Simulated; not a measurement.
# YbSn (CuAu type): zero-pressure volume and bulk modulus with r²SCAN + D4

One table from this session's results is given with a row withheld; the runs are named, their logs left out.

Program: an electronic-structure code. Level of theory: DFT r²SCAN + D4, scalar-relativistic, plane waves, PAW. These are calculated values, not measurements.

1 further run of the same task is left out (it didn't finish).

## The starting structure

Symmetry: P4/mmm, No. 123, tetragonal system. The conventional cell has a = 3.456 Å, b = 3.456 Å, c = 4.530 Å, α = 90.00°, β = 90.00°, γ = 90.00°. Yb (site symmetry 4/mmm) has 8 Sn at 3.33 Å and 4 Yb at 3.46 Å as nearest neighbours. Sn (site symmetry 4/mmm) is surrounded by 8 Yb at 3.33 Å and 4 Sn at 3.46 Å.

Structure file:

```cif
data_structure
_symmetry_space_group_name_H-M 'P 1'
_symmetry_Int_Tables_number 1
_cell_length_a 3.4564
_cell_length_b 3.4564
_cell_length_c 4.5304
_cell_angle_alpha 90.000
_cell_angle_beta 90.000
_cell_angle_gamma 90.000
_cell_volume 54.12
loop_
_atom_site_label
_atom_site_type_symbol
_atom_site_fract_x
_atom_site_fract_y
_atom_site_fract_z
_atom_site_occupancy
Yb1 Yb 0.00000 0.00000 0.00000 1
Sn1 Sn 0.50000 0.50000 0.50000 1
```

An earlier run on this cell at PBE gave -0.24 GPa at 27.062 Å³/atom (8×8×6 mesh), a metal on this mesh.

Set-up of the first run:

input.yaml

```yaml
crystal:
  lattice:
    - [3.4564176509, 0.0, 0.0]
    - [0.0, 3.4564176509, 0.0]
    - [0.0, 0.0, 4.5303759923]
  atoms:
    - { symbol: Yb, position: [0.0, 0.0, 0.0] }
    - { symbol: Sn, position: [0.5, 0.5, 0.5] }
basis:
  ecutwfc: 500
  ecutrho_ratio: 4
kpoints:
  mp_grid: { grid: [8, 8, 6] }
hamiltonian:
  xc: r2scan
  dispersion: d4
scf:
  occupations: { method: gaussian, width: 0.05 }
output:
  forces: true
  stress: true
  eigenvalues: true
relax:
  f_tol: 0.02
  max_steps: 40
  cell: { stress_tol: 0.2, fix: [volume] }
```

Launch:

```bash
dft run input.yaml --threads 4 --pin off --max-ram 6144MiB --backend cpu --events-out ev --progress --plain --runs-dir out
```

Among the steps run: At the given cell; Stepping to 26.687 Å³/atom; Stepping to 25.959 Å³/atom; Volume × 0.98 of the new zero; Volume × 1.02 of the new zero; Volume × 0.96 of the new zero; Volume × 1.04 of the new zero.

One table of the session follows, with a row left open; its other results are not shown here.

It belongs to the step «Energy and pressure against volume». 

| volume (Å³/atom) | energy (meV/atom) | pressure (GPa) |
| --- | --- | --- |
| 24.920 | 7.58 | 2.43 |
| 25.439 | ? | ? |
| 25.959 | 0.00 | -0.01 |
| 26.478 | 1.79 | -1.05 |
| 26.997 | 6.77 | -1.97 |

**Question.** Estimate the row for volume (Å³/atom) = 25.439.

Worked estimate for «energy (meV/atom)». A straight line through the neighbours (24.920, 7.58) and (25.959, 0.00) gives 7.58 + (0.00 − 7.58) × (25.439 − 24.920) / (25.959 − 24.920) = 3.79; a parabola fitted to 3 rows on both sides gives 1.93.

**Answer.** energy (meV/atom): 1.82; pressure (GPa): 1.15. In «energy (meV/atom)» the line misses by +1.97 and the parabola by +0.11.

Timing: 8 of the runs behind this (inputs of 2 atoms) needed 3.2 to 13 s of wall time each (median 12 s), on 4 threads of Arm Neoverse V1. Among them: PBE fixed-volume relaxation, 3.2 s. The hosts were shared, so the times are rough. The program was a development build.
